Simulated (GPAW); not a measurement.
**CrN: single point from a typed occupation with LDA+U**

Crystal: CrN.

```
Cr N
1.0
     2.89625    0.00000    0.00000
    -1.44812    2.50822    0.00000
     0.00000    0.00000    2.82659
Cr N
1 1
Cartesian
  0.0000 0.0000 0.0000
  1.4481 0.8361 1.4133
```

The cell comes from a database or a generator and needn't be the stable form of this composition.

- Program: GPAW 26.7.0
- Task: single point from a typed occupation
- Functional: LDA
- Potentials or basis: the program's PAW data sets (release 1.2.1) made for this functional
- Cutoff: 600 eV
- Basis: pw
- k mesh: 7 × 7 × 7
- Occupations: gaussian, width 0.05 eV
- Spin: no spin polarisation
- Hubbard terms: Cr d U = 5 eV
- Maxiter: 120
- start of the occupation matrix: atoms
- Convergence: density=0.0001 energy=1e-05

- Pressure: -64.7 GPa
- Band gap on the k mesh: none (metal or under the smearing width)

Stress tensor (GPa, compression positive):
```
-59.59   0.00   0.00
  0.00 -59.59   0.00
  0.00   0.00 -74.83
```

Levels at points of the mesh, in eV from the Fermi level:
```
           k point  band 2  band 3  band 4  band 5  band 6  band 7  band 8  band 9  band 10  band 11
(0.00, 0.00, 0.00)   -3.39   -3.39   -2.82   -1.63    1.28    1.28    1.63    1.63     4.14     4.58
```

Eigenvalues of the final occupation matrices:
| site | spin | trace | eigenvalues |
| --- | --- | --- | --- |
| atom 1  | 1 | 2.29 | 0.25 0.25 0.42 0.68 0.68 |

Wall time 25 s on 1 thread of Intel(R) Xeon(R) Processor @ 2.50GHz (Skylake/Cascade Lake), with other jobs on the host, peak memory 0.14 GiB.

Caveat: the cutoff is short for stress and forces, so pressures can be off by a GPa or more; the pressure on the cell as given is tens of GPa; the run has no spin polarisation; U without spin polarisation on a metal has little footing. Spin polarisation is off, so any magnetic state and its effect on volume and gap are missing.
